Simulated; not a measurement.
Method: DFT PBE, scalar-relativistic, plane waves, PAW. All cells share a 420 eV cutoff and Γ-centred k meshes spaced at most about 0.3 Å⁻¹ (about 0.25 or finer for metals, 2π included). No spin polarisation.

These are static total energies at zero pressure.

Compare these two cells of Be2SbP3, each relaxed at this level.

A. Space group P3m1 (No. 156), trigonal, a = 3.999 Å, c = 8.292 Å. Be on its first site is surrounded by 3 Sb at 2.32 Å and 1 Be at 2.80 Å; Be on its second site has 3 P at 2.31 Å and 1 Be at 2.80 Å; Sb is surrounded by 3 Be at 2.32 Å and 1 P at 2.56 Å; around P on its first site lie 1 P at 2.20 Å and 3 Be at 2.31 Å; P on its second site is surrounded by 1 P at 2.20 Å and 3 P at 2.35 Å; 1 more site not described.

B. Space group P-3m1 (No. 164), trigonal, a = 6.739 Å, c = 5.360 Å. Be on a site of symmetry -3m has 6 P at 2.31 Å; Be on a site of symmetry 2/m is surrounded by 4 P at 2.16 Å and 2 Sb at 3.05 Å; Sb has 3 P at 2.68 Å and 3 Be at 3.05 Å; P is surrounded by 2 Be at 2.16 Å, 1 Be at 2.31 Å and 1 Sb at 2.68 Å.

Question: Which form is favoured at zero pressure, and by what margin per atom?

Answer: A is lower, by 18 meV/atom. A has space group P3m1 (No. 156), 19.1 Å³/atom and no gap on its mesh; B has space group P-3m1 (No. 164), 17.6 Å³/atom and no gap. The shortest distance is 2.20 Å (P–P) in A and 2.16 Å (Be–P) in B. A holds P–P nets (shortest 2.20 Å); in B the shortest P–P distance is 2.94 Å. Even the lower one lies +0.24 eV/atom against the reference forms of the elements (uncorrected), so neither is stable at this level. Both come from invented guesses. The lowest form computed isn't among them: it has space group P1 (No. 1), 18.8 Å³/atom and lies 0.30 eV/atom below the best shown.

The k mesh leaves some 4 meV/atom of noise in the energy of each metallic cell. No dispersion correction is applied, so the spacing and binding between layers, chains or molecules are poorly described (P3m1, P-3m1), and this can change margins and order among such cells. Spin–orbit coupling, which can matter for Sb, is left out. Cells relaxed within their symmetry can be saddle points. Some structure types and database cells were kept out of the candidates from the start, so a known form may be missing.
